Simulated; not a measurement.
Computed with DFT PBE, scalar-relativistic, plane waves, PAW. Settings: cutoff 420 eV, Γ-centred meshes spaced at most about 0.3 Å⁻¹, and about 0.25 Å⁻¹ or finer for metals (2π included), Gaussian smearing. No spin polarisation.

These are static total energies at zero pressure.

Two relaxed structures of Al4GeRu:

A.

```xyz
12
Lattice="4.5447 0.0000 0.0000 2.2135 4.1108 0.0000 2.2542 -0.1194 10.3562" Properties=species:S:1:pos:R:3 pbc="T T T"
Al    3.2431    1.6407    9.5741
Al    7.0145    3.1762    3.8425
Al    7.1052    2.9336    7.1336
Al    4.7896    3.1074    1.5653
Al    4.8539    1.5335    6.7163
Al    2.5341    1.6424    1.7135
Al    5.5797    0.3318    9.5129
Al    4.7503    1.5909    3.8488
Ge    5.4823    3.0545    9.5751
Ge    2.5044    0.1141    4.9609
Ru    2.5906    0.2651    7.4501
Ru    4.8126    0.3881    1.4225
```

B.

```xyz
6
Lattice="4.5882 0.0000 0.0000 -2.2941 3.9735 0.0000 0.0000 0.0000 5.2326" Properties=species:S:1:pos:R:3 pbc="T T T"
Al    0.0000    2.6490    1.3284
Al    0.0000    2.6490    3.9042
Al    2.2941    1.3245    3.9042
Al    2.2941    1.3245    1.3284
Ge    0.0000    0.0000    0.0000
Ru    0.0000    0.0000    2.6163
```

**Question.** Which form is favoured at zero pressure, and by what margin per atom?

**Answer.** A is lower, by 0.30 eV/atom. A has space group P1 (No. 1), 16.1 Å³/atom and no gap on its mesh; B has space group P6/mmm (No. 191), 15.9 Å³/atom and no gap. Counting Al or Ru atoms around Ge (for each partner element, those within 1.25 times its shortest distance or 1.15 times the sum of covalent radii, where it is the nearest in units of that sum or under 1.3; a plus sign parts groups by distance over the sum of covalent radii; a slash parts the counts of unlike sites), A has Ge 1+10/11 and B has Ge 2+12. In A, Al on its first site has 6 Al at 2.57–2.94 Å, 2 Ru at 2.61–2.69 Å, 3 Ge at 2.65–2.70 Å and 1 Al at 3.28 Å; around Ge on its first site lie 2 Ru at 2.59–2.68 Å, 9 Al at 2.63–3.01 Å and 1 Al at 3.30 Å; around Ru on its first site lie 2 Ge at 2.50–2.59 Å, 7 Al at 2.58–2.73 Å and 1 Al at 2.94 Å; 9 more sites not described. In B, around Al lie 5 Al at 2.58–2.66 Å, 3 Ru at 2.95 Å and 3 Ge at 2.96 Å; Ge is surrounded by 2 Ru at 2.62 Å and 12 Al at 2.96 Å; around Ru lie 2 Ge at 2.62 Å and 12 Al at 2.95 Å. Origin: A, invented, then shaken at random and relaxed again; B, invented. Shaken at random and relaxed again, B falls into A, 0.30 eV/atom lower, so it is a saddle point or a shallow minimum.

Cells without such a test can be saddle points.
